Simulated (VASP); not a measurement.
# GaN in VASP: one cell, several levels of theory

What does VASP give for GaN (zincblende), the cell held fixed? Runs: PBE, r2SCAN. The results are then set beside those of the unnamed code for the same cell.

The runs shown are made with VASP 6.6.1. PAW datasets, plane waves. Calculated at 0 K for a non-magnetic cell.

**The experiment to reproduce.**

A printed reference work, textbook reports, for a bulk crystal of GaN at 0 K: band gap 3.299 eV (direct).

The runs below are set against these values where they give the same quantity.

## Step 1: The cell

The cell comes from an earlier relaxation with r2SCAN in another program.

The symmetry is F-43m (No. 216, cubic); a = 4.498 Å in the conventional setting, 11.37 Å³ an atom. Near Ga stand 4 N at 1.95 Å; near N stand 4 Ga at 1.95 Å.

Structure file:

Space group F-43m (No. 216). a = 4.498 Å, b = 4.498 Å, c = 4.498 Å, α = 90.00°, β = 90.00°, γ = 90.00°
```
atom  site  symmetry       x       y       z
  Ga    4a      -43m  0.0000  0.0000  0.0000
   N    4d      -43m  0.2500  0.2500  0.7500
```

## Step 2: PBE at this geometry

The input, INCAR:

```
ENCUT = 520.000000
SIGMA = 0.020000
EDIFF = 1.00e-07
GGA = PE
PREC = Accurate
IBRION = -1
ISIF = 2
ISMEAR = -1
NBANDS = 16
NELM = 120
NSW = 0
LASPH = .TRUE.
LCHARG = .FALSE.
LWAVE = .FALSE.
LREAL = .FALSE.
```

The input, KPOINTS:

```
KPOINTS created by Atomic Simulation Environment
0
Gamma
10 10 10
0 0 0
```

The input, KPOINTS_OPT:

```
special points
6
Reciprocal
0.0000000000 0.0000000000 0.0000000000 1
-0.5000000000 -0.5000000000 0.0000000000 1
-0.3750000000 -0.3750000000 0.2500000000 1
-0.3750000000 0.0000000000 0.3750000000 1
0.0000000000 0.0000000000 0.5000000000 1
-0.5000000000 -0.2500000000 0.2500000000 1
```

The input, POSCAR:

```
Ga N
 1.0000000000000000
     0.0000000000000000    2.2489525410988409    2.2489525410988409
     2.2489525410988409    0.0000000000000000    2.2489525410988409
     2.2489525410988409    2.2489525410988409    0.0000000000000000
 Ga  N
   1   1
Cartesian
  0.0000000000000000 -0.0000000000000000  0.0000000000000000
  1.1244762705494205  1.1244762705494205  1.1244762705494205
```

The run uses the recommended PBE PAW datasets (18 valence electrons a neutral cell).

Started as:

```console
> mpirun -np 1 vasp_std
```

Standard output, without the iteration lines:

```text
POSCAR found type information on POSCAR GaN
 POSCAR found :  2 types and       2 ions
 LDA part: xc-table for (Slater+PW92), standard interpolation
 POSCAR, INCAR and KPOINTS ok, starting setup
 FFT: planning ... GRIDC
 FFT: planning ... GRID_SOFT
 FFT: planning ... GRID
 WAVECAR not read
 entering main loop
 Start KPOINTS_OPT (optional k-point list driver)
k-point batch [1-6\6]
```

OSZICAR:

```text
N       E                     dE             d eps       ncg     rms          rms(c)
DAV:   1     0.830496028009E+02    0.83050E+02   -0.92021E+03  1632   0.202E+03
DAV:   2    -0.829015070823E+01   -0.91340E+02   -0.85553E+02  1728   0.329E+02
DAV:   3    -0.140777432833E+02   -0.57876E+01   -0.57638E+01  1704   0.708E+01
DAV:   4    -0.141477043342E+02   -0.69961E-01   -0.69951E-01  1960   0.823E+00
DAV:   5    -0.141486194430E+02   -0.91511E-03   -0.91511E-03  1752   0.860E-01    0.774E+00
DAV:   6    -0.121367354372E+02    0.20119E+01   -0.49028E+00  2296   0.399E+01    0.268E+00
DAV:   7    -0.121458003527E+02   -0.90649E-02   -0.32229E-01  1640   0.656E+00    0.177E+00
DAV:   8    -0.121421125174E+02    0.36878E-02   -0.56708E-02  1760   0.326E+00    0.783E-01
DAV:   9    -0.121379645474E+02    0.41480E-02   -0.14329E-02  2248   0.275E+00    0.198E-01
DAV:  10    -0.121383177782E+02   -0.35323E-03   -0.15307E-03  1776   0.545E-01    0.967E-02
DAV:  11    -0.121382174307E+02    0.10035E-03   -0.28841E-04  2248   0.257E-01    0.871E-03
DAV:  12    -0.121382226864E+02   -0.52557E-05   -0.30473E-05  1704   0.523E-02    0.109E-02
DAV:  13    -0.121382224357E+02    0.25067E-06   -0.75011E-07  1856   0.144E-02    0.321E-03
DAV:  14    -0.121382223581E+02    0.77641E-07   -0.50675E-08  1360   0.285E-03
   1 F= -.12138222E+02 E0= -.12138222E+02  d E =-.176855E-12
       N       E                     dE             ncg
DAV:   1     0.150280042740E+04   -0.35672E+04      200
DAV:   2     0.950509145496E+03   -0.55229E+03      240
DAV:   3     0.917055604839E+03   -0.33454E+02      208
DAV:   4     0.916662273368E+03   -0.39333E+00      272
DAV:   5     0.916657869937E+03   -0.44034E-02      200
DAV:   6     0.916657779509E+03   -0.90428E-04      304
DAV:   7     0.916657778174E+03   -0.13353E-05      200
DAV:   8     0.916657778113E+03   -0.60094E-07      256
```

The lines after F= are the extra pass for the points of KPOINTS_OPT, at fixed density; their E is not a total energy.

OUTCAR, selected sections:

```text
k-points           NKPTS =     47   k-points in BZ     NKDIM =     47   number of bands    NBANDS=     16

   NELECT =      18.0000    total number of electrons

   dimension x,y,z NGX =    24 NGY =   24 NGZ =   24
   dimension x,y,z NGXF=    48 NGYF=   48 NGZF=   48

  energy-cutoff  :      520.00
  volume of cell :       22.75
      direct lattice vectors                 reciprocal lattice vectors
     0.000000000  2.248952541  2.248952541    -0.222325723  0.222325723  0.222325723
     2.248952541  0.000000000  2.248952541     0.222325723 -0.222325723  0.222325723
     2.248952541  2.248952541  0.000000000     0.222325723  0.222325723 -0.222325723

 k-points in reciprocal lattice and weights: KPOINTS created by Atomic Simulation Env
   0.00000000  0.00000000  0.00000000       0.001
   0.10000000  0.00000000  0.00000000       0.008
   0.20000000  0.00000000  0.00000000       0.008
   0.30000000  0.00000000  0.00000000       0.008
   0.40000000  0.00000000  0.00000000       0.008
   0.50000000  0.00000000  0.00000000       0.004
   0.10000000  0.10000000  0.00000000       0.006
   0.20000000  0.10000000  0.00000000       0.024
[... 39 more k-points ...]

 E-fermi :   5.8188

 k-point     1 :       0.0000    0.0000    0.0000
  band No.  band energies     occupation
      1     -10.6382      2.00000
      2      -8.0992      2.00000
      3      -8.0992      2.00000
      4      -8.0992      2.00000
      5      -7.7734      2.00000
      6      -7.7734      2.00000
      7       5.3473      2.00000
      8       5.3473      2.00000
      9       5.3473      2.00000
     10       7.1109      0.00000
     11      15.6877      0.00000
     12      15.6877      0.00000
     13      15.6877      0.00000
     14      23.0344      0.00000
     15      24.2492      0.00000
     16      24.2492      0.00000

 k-point     2 :       0.1000    0.0000    0.0000
  band No.  band energies     occupation
      1     -10.5267      2.00000
      2      -8.0854      2.00000
      3      -8.0854      2.00000
      4      -8.0608      2.00000
      5      -7.7747      2.00000
      6      -7.7747      2.00000
      7       4.2511      2.00000
      8       5.2399      2.00000
      9       5.2399      2.00000
     10       7.9637      0.00000
     11      15.1910      0.00000
     12      15.8525      0.00000
     13      15.8525      0.00000
     14      22.9440      0.00000
     15      22.9440      0.00000
     16      22.9648      0.00000

 k-point     3 :       0.2000    0.0000    0.0000
  band No.  band energies     occupation
      1     -10.2452      2.00000
      2      -8.0533      2.00000
      3      -8.0533      2.00000
      4      -7.8991      2.00000
      5      -7.7735      2.00000
      6      -7.7735      2.00000
      7       2.4346      2.00000
      8       4.9758      2.00000
      9       4.9758      2.00000
     10       9.0445      0.00000
     11      14.4127      0.00000
     12      16.1175      0.00000
     13      16.1175      0.00000
     14      21.8401      0.00000
     15      22.1749      0.00000
     16      22.1749      0.00000

 k-point     4 :       0.3000    0.0000    0.0000
  band No.  band energies     occupation
      1      -9.9443      2.00000
      2      -8.0247      2.00000
      3      -8.0247      2.00000
      4      -7.7597      2.00000
      5      -7.7597      2.00000
      6      -7.5036      2.00000
      7       0.5535      2.00000
      8       4.6772      2.00000
      9       4.6772      2.00000
     10       9.7288      0.00000
     11      14.0425      0.00000
     12      16.0911      0.00000
     13      16.0911      0.00000
     14      21.1361      0.00000
     15      22.6636      0.00000
     16      22.6636      0.00000

 k-point     5 :       0.4000    0.0000    0.0000
  band No.  band energies     occupation
      1      -9.7627      2.00000
      2      -8.0123      2.00000
      3      -8.0123      2.00000
      4      -7.7369      2.00000
      5      -7.7369      2.00000
      6      -6.8926      2.00000
      7      -1.0329      2.00000
      8       4.4538      2.00000
      9       4.4538      2.00000
     10       9.9833      0.00000
     11      14.0525      0.00000
     12      15.8615      0.00000
     13      15.8615      0.00000
     14      20.9799      0.00000
     15      24.0724      0.00000
     16      24.0724      0.00000

 k-point     6 :       0.5000    0.0000    0.0000
  band No.  band energies     occupation
      1      -9.7098      2.00000
      2      -8.0100      2.00000
      3      -8.0100      2.00000
      4      -7.7255      2.00000
      5      -7.7255      2.00000
      6      -6.5290      2.00000
      7      -1.7283      2.00000
      8       4.3720      2.00000
      9       4.3720      2.00000
     10      10.0285      0.00000
     11      14.1047      0.00000
     12      15.7459      0.00000
     13      15.7459      0.00000
     14      21.0303      0.00000
     15      25.0843      0.00000
     16      25.0843      0.00000

 k-point     7 :       0.1000    0.1000    0.0000
  band No.  band energies     occupation
      1     -10.4900      2.00000
      2      -8.0730      2.00000
      3      -8.0730      2.00000
      4      -8.0641      2.00000
      5      -7.7838      2.00000
      6      -7.7659      2.00000
      7       4.2581      2.00000
      8       5.0293      2.00000
      9       5.0293      2.00000
     10       8.2336      0.00000
     11      14.8532      0.00000
     12      16.0155      0.00000
     13      16.0155      0.00000
     14      20.8228      0.00000
     15      24.4569      0.00000
     16      24.9532      0.00000

 k-point     8 :       0.2000    0.1000    0.0000
  band No.  band energies     occupation
      1     -10.2665      2.00000
      2      -8.0524      2.00000
      3      -8.0396      2.00000
      4      -7.9535      2.00000
      5      -7.7817      2.00000
      6      -7.7585      2.00000
      7       2.9257      2.00000
      8       4.6916      2.00000
      9       4.8064      2.00000
     10       9.1548      0.00000
     11      14.1744      0.00000
     12      16.1212      0.00000
     13      16.3600      0.00000
     14      19.7505      0.00000
     15      24.0219      0.00000
     16      24.1285      0.00000

[... the tables of k-points 9 to 47 left out ...]

  Total        0.8868061      0.8868061      0.8868061      0.0000000      0.0000000      0.0000000
  in kB       62.4551699     62.4551699     62.4551699      0.0000000      0.0000000      0.0000000
  external PRESSURE =      62.4551699 kB  Pullay stress =       0.0000000 kB

 POSITION                                       TOTAL-FORCE (eV/Angst)
 -----------------------------------------------------------------------------------
      0.00000      0.00000      0.00000        -0.000000     -0.000000     -0.000000
      1.12448      1.12448      1.12448         0.000000      0.000000      0.000000
 -----------------------------------------------------------------------------------
    total drift:                                0.000002      0.000002      0.000002

  FREE ENERGIE OF THE ION-ELECTRON SYSTEM (eV)
  ---------------------------------------------------
  free  energy   TOTEN  =       -12.1382223581 eV

  energy  without entropy=      -12.1382223581  energy(sigma->0) =      -12.13822236
```

Hardware: 1 MPI rank of Intel Xeon Platinum 8488C, shared host.

The levels at the points of KPOINTS_OPT are read from vasprun.xml.

Band energies at the special points (eV, zero at the top of v, the last band that the electrons fill by count):

```tsv
point	v−1	v	c	c+1
Γ	0.00	0.00	1.76	10.34
X	-2.72	-2.72	3.35	6.70
U	-4.28	-2.19	5.01	7.91
K	-4.28	-2.19	5.01	7.91
L	-0.98	-0.98	4.68	8.76
W	-3.72	-3.67	6.23	8.44
```

Gap with PBE: 1.76 eV, direct (Γ). Pressure: 6.25 GPa; the forces vanish within 0.01 eV/Å.

[end of part 1 of 2]
